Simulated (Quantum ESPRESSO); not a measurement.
# BP (F-43m): from the cell to the phonon bands, part 4 of 5

How does BP (F-43m) vibrate, and is this structure a minimum?

Quantum ESPRESSO 7.5; DFT PBE, scalar-relativistic, plane waves, PseudoDojo norm-conserving pseudopotentials.

So far. Step 13 (The LO-TO splitting (1 0 0)): The field moves one mode, from 800 to 804 cm⁻¹; the others stay. Step 15 (A changed mass): The top of the path falls from 805 to 638 cm⁻¹, a ratio of 0.79; a mode of that atom alone would give 0.71.

### Step 17. Zone-centre response, volume × 0.97

Contents of ph.in:

```
phonons
&inputph
   prefix = 'x'
   outdir = './tmp'
   fildyn = 's.dyn'
   tr2_ph = 1.0d-18
   epsil = .true.
/
0.000000000000 0.000000000000 0.000000000000
```

Launch:

```bash
> OMP_NUM_THREADS=1 mpirun -n 4 ph.x -nk 4 -in ph.in > ph.out
```

The program printed:

```text
[banners, grids, parts of the stress and lines that vanish by symmetry left out]
[banner, memory and clock lines left out]
Program PHONON v.7.5

     ./tmp/x.save/

     IMPORTANT: XC functional enforced from input :
     Exchange-correlation= PBE
                           (   1   4   3   4   0   0   0)
     Any further DFT definition will be discarded
     Please, verify this is what you really want

     G-vector sticks info

     Reading collected, re-writing distributed wavefunctions in ./tmp/

     Number and degeneracy of irreps per q-point
       N         xq(1)         xq(2)         xq(3)   N irreps
       1   0.000000000   0.000000000   0.000000000       2
        3   3

     Calculation of q =    0.0000000   0.0000000   0.0000000

     phonons

     bravais-lattice index     =            2
     lattice parameter (alat)  =       8.5063  a.u.
     unit-cell volume          =     153.8725 (a.u.)^3
     number of atoms/cell      =            2
     number of atomic types    =            2
     kinetic-energy cut-off    =      84.0000  Ry
     charge density cut-off    =     336.0000  Ry
     convergence threshold     =      1.0E-18
     beta                      =       0.7000
     number of iterations used =            4
     Exchange-correlation= PBE
                           (   1   4   3   4   0   0   0)

     celldm(1)=    8.50629  celldm(2)=    0.00000  celldm(3)=    0.00000
     celldm(4)=    0.00000  celldm(5)=    0.00000  celldm(6)=    0.00000

     crystal axes: (cart. coord. in units of alat)
               a(1) = ( -0.5000  0.0000  0.5000 )
               a(2) = (  0.0000  0.5000  0.5000 )
               a(3) = ( -0.5000  0.5000  0.0000 )

     reciprocal axes: (cart. coord. in units 2 pi/alat)
               b(1) = ( -1.0000 -1.0000  1.0000 )
               b(2) = (  1.0000  1.0000  1.0000 )
               b(3) = ( -1.0000  1.0000 -1.0000 )

     Atoms inside the unit cell:

     Cartesian axes

     site n.  atom      mass           positions (alat units)
        1  B      10.8100   tau(    1) = (    0.00000    0.00000    0.00000  )
        2  P      30.9738   tau(    2) = (   -0.25000    0.25000    0.25000  )

     Computing dynamical matrix for
                    q = (   0.0000000   0.0000000   0.0000000 )

     25 Sym.Ops. (with q -> -q+G )

     G cutoff =  615.8292  (  16049 G-vectors)     FFT grid: ( 36, 36, 36)
     number of k points=    72
                       cart. coord. in units 2pi/alat
        k(    1) = (   0.0000000   0.0000000   0.0000000), wk =   0.0011574
        k(    2) = (  -0.0833333   0.0833333  -0.0833333), wk =   0.0092593
        k(    3) = (  -0.1666667   0.1666667  -0.1666667), wk =   0.0092593
        [... further k-points left out ...]

     PseudoPot. # 1 for B  read from file:
     ./pseudo/B.upf
     Pseudo is Norm-conserving + core correction, Zval =  3.0
     Using radial grid of 1534 points,  4 beta functions with:
                l(1) =   0
                l(2) =   0
                l(3) =   1
                l(4) =   1

     PseudoPot. # 2 for P  read from file:
     ./pseudo/P.upf
     Pseudo is Norm-conserving + core correction, Zval =  5.0
     Using radial grid of 1298 points,  6 beta functions with:
                l(1) =   0
                l(2) =   0
                l(3) =   1
                l(4) =   1
                l(5) =   2
                l(6) =   2

     Mode symmetry, T_d (-43m)  point group:

     Electric field:
     Dielectric constant
     Born effective charges as d Force / d E

     Atomic displacements:
     There are    2 irreducible representations

     Representation     1      3 modes -  To be done

     Representation     2      3 modes -  To be done

     Alpha used in Ewald sum =   2.8000

     Electric Fields Calculation

      iter #   1   av.it.:   6.4
      thresh= 1.000E-02 alpha_mix =  0.700 |ddv_scf|^2 =  5.159E-08

      iter #   2   av.it.:  11.7
      thresh= 2.271E-05 alpha_mix =  0.700 |ddv_scf|^2 =  1.525E-09

      iter #   3   av.it.:  11.6
      thresh= 3.905E-06 alpha_mix =  0.700 |ddv_scf|^2 =  1.065E-10

      iter #   4   av.it.:  11.2
      thresh= 1.032E-06 alpha_mix =  0.700 |ddv_scf|^2 =  6.142E-13

      iter #   5   av.it.:  11.4
      thresh= 7.837E-08 alpha_mix =  0.700 |ddv_scf|^2 =  2.172E-14

      iter #   6   av.it.:  11.8
      thresh= 1.474E-08 alpha_mix =  0.700 |ddv_scf|^2 =  1.034E-16

      iter #   7   av.it.:  11.3
      thresh= 1.017E-09 alpha_mix =  0.700 |ddv_scf|^2 =  5.361E-18

      iter #   8   av.it.:  11.4
      thresh= 2.315E-10 alpha_mix =  0.700 |ddv_scf|^2 =  7.690E-20

     End of electric fields calculation

          Dielectric constant in cartesian axis

          (       9.130188799      -0.000000000       0.000000000 )
          (      -0.000000000       9.130188799      -0.000000000 )
          (       0.000000000      -0.000000000       9.130188799 )

          Effective charges (d Force / dE) in cartesian axis without acoustic sum rule applied (asr)

           atom    1  B     Mean Z*:       -0.60141
      Ex  (       -0.60141       -0.00000        0.00000 )
      Ey  (       -0.00000       -0.60141        0.00000 )
      Ez  (       -0.00000        0.00000       -0.60141 )
           atom    2  P     Mean Z*:        0.59791
      Ex  (        0.59791        0.00000       -0.00000 )
      Ey  (       -0.00000        0.59791        0.00000 )
      Ez  (       -0.00000        0.00000        0.59791 )

          Effective charges Sum: Mean:       -0.00350
             -0.00350       -0.00000       -0.00000
             -0.00000       -0.00350        0.00000
             -0.00000        0.00000       -0.00350

          Effective charges (d Force / dE) in cartesian axis with asr applied:
           atom    1  B     Mean Z*:       -0.59966
      E*x (       -0.59966       -0.00000        0.00000 )
      E*y (        0.00000       -0.59966        0.00000 )
      E*z (       -0.00000       -0.00000       -0.59966 )
           atom    2  P     Mean Z*:        0.59966
      E*x (        0.59966        0.00000       -0.00000 )
      E*y (        0.00000        0.59966       -0.00000 )
      E*z (        0.00000        0.00000        0.59966 )

     Representation #   1 modes #   1   2   3

     Self-consistent Calculation

      iter #   1   av.it.:   6.5
      thresh= 1.000E-02 alpha_mix =  0.700 |ddv_scf|^2 =  4.010E-08

      iter #   2   av.it.:  11.7
      thresh= 2.002E-05 alpha_mix =  0.700 |ddv_scf|^2 =  1.150E-09

      iter #   3   av.it.:  11.4
      thresh= 3.391E-06 alpha_mix =  0.700 |ddv_scf|^2 =  8.179E-11

      iter #   4   av.it.:  11.2
      thresh= 9.044E-07 alpha_mix =  0.700 |ddv_scf|^2 =  1.532E-13

      iter #   5   av.it.:  11.2
      thresh= 3.913E-08 alpha_mix =  0.700 |ddv_scf|^2 =  8.160E-15

      iter #   6   av.it.:  11.6
      thresh= 9.033E-09 alpha_mix =  0.700 |ddv_scf|^2 =  2.618E-17

[...]
End of self-consistent calculation

     Convergence has been achieved

     Representation #   2 modes #   4   5   6

     Self-consistent Calculation

[...]
iter #   2   av.it.:  12.0
      thresh= 1.969E-05 alpha_mix =  0.700 |ddv_scf|^2 =  1.890E-10

      iter #   3   av.it.:  11.9
      thresh= 1.375E-06 alpha_mix =  0.700 |ddv_scf|^2 =  1.511E-11

      iter #   4   av.it.:  11.9
      thresh= 3.888E-07 alpha_mix =  0.700 |ddv_scf|^2 =  6.825E-14

      iter #   5   av.it.:  11.9
      thresh= 2.612E-08 alpha_mix =  0.700 |ddv_scf|^2 =  2.894E-15

      iter #   6   av.it.:  12.1
      thresh= 5.380E-09 alpha_mix =  0.700 |ddv_scf|^2 =  1.690E-17

      iter #   7   av.it.:  11.4
      thresh= 4.112E-10 alpha_mix =  0.700 |ddv_scf|^2 =  1.036E-18

      iter #   8   av.it.:  11.7
      thresh= 1.018E-10 alpha_mix =  0.700 |ddv_scf|^2 =  9.434E-21

     End of self-consistent calculation

     Convergence has been achieved

     Number of q in the star =    1
     List of q in the star:
          1   0.000000000   0.000000000   0.000000000

          Dielectric constant in cartesian axis

          (       9.130188799      -0.000000000       0.000000000 )
          (      -0.000000000       9.130188799      -0.000000000 )
          (       0.000000000      -0.000000000       9.130188799 )

          Effective charges (d Force / dE) in cartesian axis without acoustic sum rule applied (asr)

           atom    1  B     Mean Z*:       -0.60141
      Ex  (       -0.60141       -0.00000        0.00000 )
      Ey  (       -0.00000       -0.60141        0.00000 )
      Ez  (       -0.00000        0.00000       -0.60141 )
           atom    2  P     Mean Z*:        0.59791
      Ex  (        0.59791        0.00000       -0.00000 )
      Ey  (       -0.00000        0.59791        0.00000 )
      Ez  (       -0.00000        0.00000        0.59791 )

          Effective charges Sum: Mean:       -0.00350
             -0.00350       -0.00000       -0.00000
             -0.00000       -0.00350        0.00000
             -0.00000        0.00000       -0.00350

          Effective charges (d Force / dE) in cartesian axis with asr applied:
           atom    1  B     Mean Z*:       -0.59966
      E*x (       -0.59966       -0.00000        0.00000 )
      E*y (        0.00000       -0.59966        0.00000 )
      E*z (       -0.00000       -0.00000       -0.59966 )
           atom    2  P     Mean Z*:        0.59966
      E*x (        0.59966        0.00000       -0.00000 )
      E*y (        0.00000        0.59966       -0.00000 )
      E*z (        0.00000        0.00000        0.59966 )

     Diagonalizing the dynamical matrix

     q = (    0.000000000   0.000000000   0.000000000 )

 **************************************************************************
     freq (    1) =      -0.024582 [THz] =      -0.819966 [cm-1]
     freq (    2) =      -0.024582 [THz] =      -0.819966 [cm-1]
     freq (    3) =      -0.024582 [THz] =      -0.819966 [cm-1]
     freq (    4) =      24.720965 [THz] =     824.602640 [cm-1]
     freq (    5) =      24.720965 [THz] =     824.602640 [cm-1]
     freq (    6) =      24.720965 [THz] =     824.602640 [cm-1]
 **************************************************************************

     Mode symmetry, T_d (-43m)  point group:

     freq (   1-   3) =         -0.8  [cm-1]   --> T_2  G_15 P_4   I+R
     freq (   4-   6) =        824.6  [cm-1]   --> T_2  G_15 P_4   I+R
```

Run time: 32 s. Hardware: 4 MPI ranks of AMD EPYC 9R14 (Zen 4), shared host; 2.1 min of CPU time.

Numbers from this step:

| Quantity | Value |
| --- | --- |
| miss of the charge sum rule | 0.003500 e |
| largest acoustic frequency at the zone centre before the sum rule | -0.82 cm⁻¹ |
| highest optical zone-centre mode (no LO-TO term) | 824.6 cm⁻¹ |
| lowest optical zone-centre mode | 824.6 cm⁻¹ |
| mean high-frequency dielectric constant | 9.130 |
| largest Born charge in size (third of the trace) | 0.6014 e |

Born charge (rows field, columns displacement), before the sum rule (e), principal values of the symmetric part by kind of site:

| atom | atoms with these values | low | middle | high | mean |
| --- | --- | --- | --- | --- | --- |
| B1 | 1 | -0.6014 | -0.6014 | -0.6014 | -0.6014 |
| P2 | 1 | 0.5979 | 0.5979 | 0.5979 | 0.5979 |

In full for B1:

```
-0.6014  0.0000  0.0000
 0.0000 -0.6014  0.0000
 0.0000  0.0000 -0.6014
```

High-frequency dielectric tensor:

```
9.13 0.00 0.00
0.00 9.13 0.00
0.00 0.00 9.13
```

The highest optical mode without the LO-TO term lies at 824.6 cm⁻¹.

### Step 18. Self-consistent run for the response, volume × 1.03

Contents of scf.in:

```
&control
   calculation = 'scf'
   prefix = 'x'
   outdir = './tmp'
   pseudo_dir = './pseudo'
   tprnfor = .true.
   tstress = .true.
/
&system
   ibrav = 2
   celldm(1) = 8.67818426
   nat = 2
   ntyp = 2
   ecutwfc = 84.0
   occupations = 'fixed'
   nbnd = 6
/
&electrons
   conv_thr = 1.0d-12
   mixing_beta = 0.7
   electron_maxstep = 100
/
ATOMIC_SPECIES
 B      10.8100  B.upf
 P      30.9738  P.upf
ATOMIC_POSITIONS crystal
 B      0.000000000   0.000000000   0.000000000
 P      0.250000000   0.250000000   0.250000000
K_POINTS automatic
 12 12 12 0 0 0
```

Launch:

```bash
> OMP_NUM_THREADS=1 mpirun -n 4 pw.x -nk 4 -in scf.in > scf.out
```

The program printed:

```text
[banners, grids, parts of the stress and lines that vanish by symmetry left out]
[banner, memory and clock lines left out]
Program PWSCF v.7.5

[...]
kinetic-energy cutoff     =      84.0000  Ry
     charge density cutoff     =     336.0000  Ry
     scf convergence threshold =      1.0E-12
[...]
Exchange-correlation= PBE
                           (   1   4   3   4   0   0   0)
[...]
24 Sym. Ops. (no inversion) found
[...]
number of k points=    72
[...]
End of self-consistent calculation
[...]
highest occupied, lowest unoccupied level (ev):     8.7614   10.0587
!    total energy              =     -19.79306336 Ry
[...]
convergence has been achieved in  11 iterations
[...]
atom    1 type  1   force =    -0.00000000    0.00000000    0.00000000
     atom    2 type  2   force =     0.00000000    0.00000000   -0.00000000
     Total force =     0.000000     Total SCF correction =     0.000000
[...]
total   stress  (Ry/bohr**3)                   (kbar)     P=      -45.04
[...]
XML data file, charge density, pseudopotentials, collected wavefunctions
```

Elapsed: 4 s, on 4 MPI ranks; 15 s of CPU time.

This step gave:

| Item | Value |
| --- | --- |
| volume per atom | 12.11 Å³ |
| pressure | -4.504 GPa |
| gap on the k-mesh | 1.297 eV |

(Part 4 of 5 ends here.)

[Host names and launcher messages were left out of these logs when they were recorded.]

[Logs are printed without paths, hosts, clocks, repeated set-up lines and the standing remarks that a program may print on its own settings, such as how far it seeks lower states.]

[Hosts, paths, dates, database ids (printed as entryN), source tags and the programs' standing remarks are cut or masked in the printed files.]
